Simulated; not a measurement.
The calculation used DFT PBE, scalar-relativistic, plane waves, PAW. All cells share a 420 eV cutoff and Γ-centred k meshes spaced at most about 0.3 Å⁻¹ (about 0.25 or finer for metals, 2π included). No spin polarisation in the final relaxations.

Each of these unrelaxed guesses is relaxed in cell and atoms within its symmetry. A guess keeps its type if space group and coordination stay and the shape of the cell changes little (axis ratios within about 15 %, angles within 6°); the volume may change.

1. MgCdTeS

```cif
data_structure
_symmetry_space_group_name_H-M 'P4/mmm'
_symmetry_Int_Tables_number 123
_cell_length_a 4.0172
_cell_length_b 4.0172
_cell_length_c 5.6667
_cell_angle_alpha 90.000
_cell_angle_beta 90.000
_cell_angle_gamma 90.000
_cell_volume 91.45
loop_
_atom_site_label
_atom_site_type_symbol
_atom_site_symmetry_multiplicity
_atom_site_Wyckoff_symbol
_atom_site_fract_x
_atom_site_fract_y
_atom_site_fract_z
_atom_site_occupancy
Mg1 Mg 1 a 0.00000 0.00000 0.00000 1
Cd1 Cd 1 d 0.50000 0.50000 0.50000 1
Te1 Te 1 b 0.00000 0.00000 0.50000 1
S1 S 1 c 0.50000 0.50000 0.00000 1
```

2. ZnGe2N2

```cif
data_structure
_symmetry_space_group_name_H-M 'P-6m2'
_symmetry_Int_Tables_number 187
_cell_length_a 3.4350
_cell_length_b 3.4350
_cell_length_c 7.3821
_cell_angle_alpha 90.000
_cell_angle_beta 90.000
_cell_angle_gamma 120.000
_cell_volume 75.43
loop_
_atom_site_label
_atom_site_type_symbol
_atom_site_symmetry_multiplicity
_atom_site_Wyckoff_symbol
_atom_site_fract_x
_atom_site_fract_y
_atom_site_fract_z
_atom_site_occupancy
Zn1 Zn 1 f 0.66667 0.33333 0.50000 1
Ge1 Ge 1 c 0.33333 0.66667 0.00000 1
Ge2 Ge 1 e 0.66667 0.33333 0.00000 1
N1 N 2 g 0.00000 0.00000 0.20769 1
```

3. TiW3N4 (collinear spin from parallel moments)

```cif
data_structure
_symmetry_space_group_name_H-M 'P4/mmm'
_symmetry_Int_Tables_number 123
_cell_length_a 3.3610
_cell_length_b 3.3610
_cell_length_c 9.5064
_cell_angle_alpha 90.000
_cell_angle_beta 90.000
_cell_angle_gamma 90.000
_cell_volume 107.39
loop_
_atom_site_label
_atom_site_type_symbol
_atom_site_symmetry_multiplicity
_atom_site_Wyckoff_symbol
_atom_site_fract_x
_atom_site_fract_y
_atom_site_fract_z
_atom_site_occupancy
Ti1 Ti 1 c 0.50000 0.50000 0.00000 1
W1 W 2 g 0.00000 0.00000 0.75000 1
W2 W 1 d 0.50000 0.50000 0.50000 1
N1 N 1 a 0.00000 0.00000 0.00000 1
N2 N 2 h 0.50000 0.50000 0.25000 1
N3 N 1 b 0.00000 0.00000 0.50000 1
```

4. CdSe3S

```cif
data_structure
_symmetry_space_group_name_H-M 'P4mm'
_symmetry_Int_Tables_number 99
_cell_length_a 5.0181
_cell_length_b 5.0181
_cell_length_c 5.0085
_cell_angle_alpha 90.000
_cell_angle_beta 90.000
_cell_angle_gamma 90.000
_cell_volume 126.12
loop_
_atom_site_label
_atom_site_type_symbol
_atom_site_symmetry_multiplicity
_atom_site_Wyckoff_symbol
_atom_site_fract_x
_atom_site_fract_y
_atom_site_fract_z
_atom_site_occupancy
Cd1 Cd 1 a 0.00000 0.00000 0.48549 1
Se1 Se 2 c 0.00000 0.50000 0.48522 1
Se2 Se 1 a 0.00000 0.00000 0.98540 1
S1 S 1 b 0.50000 0.50000 0.99719 1
```

Task: Which guesses survive the relaxation?

Result: Guesses 1 and 3 keep their type.

```csv
guess,kept,start group,end group,V start (Å³/atom),V end,"b/a and c/a, end over start",nearest neighbours start,nearest neighbours end
1,yes,P4/mmm,P4/mmm,22.9,24.0,"1.00, 1.01","Cd 6, Mg 6, S 6, Te 6","Cd 6, Mg 6, S 6, Te 6"
2,no,P-6m2,P-6m2,15.1,19.7,"1.00, 0.50","Ge 3, N 6, Zn 6","Ge 3/5, N 1, Zn 8"
3,yes,P4/mmm,P4/mmm,13.4,10.1,"1.00, 1.00","N 6, Ti 6, W 6","N 6, Ti 6, W 6"
4,no,P4mm,P4mm,25.2,28.4,"1.00, 1.18","Cd 6, S 12, Se 2","Cd 5, S 4, Se 1/4"
```

Neighbours count within 15 % of an atom's shortest distance; end groups are read at 0.02 Å (0.05 Å in metals).

Spin–orbit coupling, which can matter for Te and W, is left out. A magnetic state wasn't ruled out in cells without spin, among them CdSe3S P4mm. Cells relaxed within their symmetry can be saddle points.

In counts of neighbours, a slash parts the counts of unlike sites.

Cost: 4 of the runs behind this (PBE cell relaxation; inputs of 4 to 8 atoms) took 54 s to 5 min of wall time each, on one thread of various AMD EPYC and Intel Xeon processors. Launch command: `dft run input.yaml --threads 1 --pin off --max-ram 2560MiB --backend cpu --events-out ev --progress --plain --runs-dir out`. The hosts were shared with other jobs. The program was a development build.
